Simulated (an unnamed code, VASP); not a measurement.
## PtS2, level by level in two programs

```
Pt S
1.0
     3.11651   -1.91048    0.00000
     3.11651    1.91048    0.00000
    -0.00307    0.00000    4.39494
Pt S
1 2
Direct
  0.00000 0.00000 0.00000
  0.68790 0.68790 0.28890
  0.31210 0.31210 0.71110
```

The cell was built by a generator and isn't the measured one.

Single points on this cell with VASP 6.6.1 and the unnamed code. Each row is one pair of runs. Alike in all rows: k mesh: 6 × 6 × 4; smearing: gaussian, width 0.05 eV; the unnamed code's potentials, cutoff: unnamed-code PAW, 420 eV.

```csv
level,spin,"VASP's potentials, cutoff","gap on the k mesh at the Fermi level (eV), VASP","gap on the k mesh at the Fermi level (eV), the unnamed code","pressure (GPa), VASP","pressure (GPa), the unnamed code","largest component of the traceless stress (GPa), VASP","largest component of the traceless stress (GPa), the unnamed code"
LDA+U (Pt d U = 5 eV),"collinear, zero start","VASP PAW LDA potentials, release 64 (Pt, S), 520 eV",none,none,-14.8,-11.4,7.72,8.23
LDA+U (Pt d U = 5 eV),"collinear, ferromagnetic start","VASP PAW LDA potentials, release 64 (Pt, S), 520 eV",none,none,-12.7,-9.1,6.01,6.55
PBE+U (Pt d U = 2 eV),"collinear, zero start","VASP PAW PBE potentials, release 64 (Pt, S), 520 eV",none,none,-5.3,-3.8,8.62,8.90
PBE+U (Pt d U = 6 eV),"collinear, ferromagnetic start","VASP PAW PBE potentials, release 64 (Pt, S), 520 eV",none,none,-7.5,-3.0,7.88,8.47
PBE+U (Pt d U = 6 eV),off,"VASP PAW PBE potentials, release 64 (Pt, S), 520 eV",none,none,-7.5,-3.0,7.87,8.47
```

Pressure (GPa): the two programs differ by at most 4.51; largest component of the traceless stress (GPa): the two programs differ by at most 0.596.

A gap of «none» marks a metal or a gap that the smearing closes.

Caveats: forces of over 1 eV/Å show positions far from the minimum, so gaps and moduli don't describe the material at rest (some rows); the total moment is fixed, so each spin has its own Fermi level (some rows); U without spin polarisation on a metal has little footing (some rows); the magnetic or orbital state may not be the lowest (unnamed code); the PAW data sets come from PBE, with cores solved anew for the run's functional, which leaves a small shift of forces and pressure (unnamed code); the thresholds are loose for stress (unnamed code); the starting moments weren't kept (unnamed code).

Wall times: PBE+U single point in the unnamed code (3 runs), 2 to 5.3 s each on 2 threads; LDA+U single point in the unnamed code (2 runs), 2.8 to 3.6 s each on 2 threads. They ran on Arm Neoverse V2 or Intel Xeon Platinum 8259CL (Skylake/Cascade Lake). Each time covers all that its run computed. The hosts were shared with other jobs. The unnamed code was a development build.
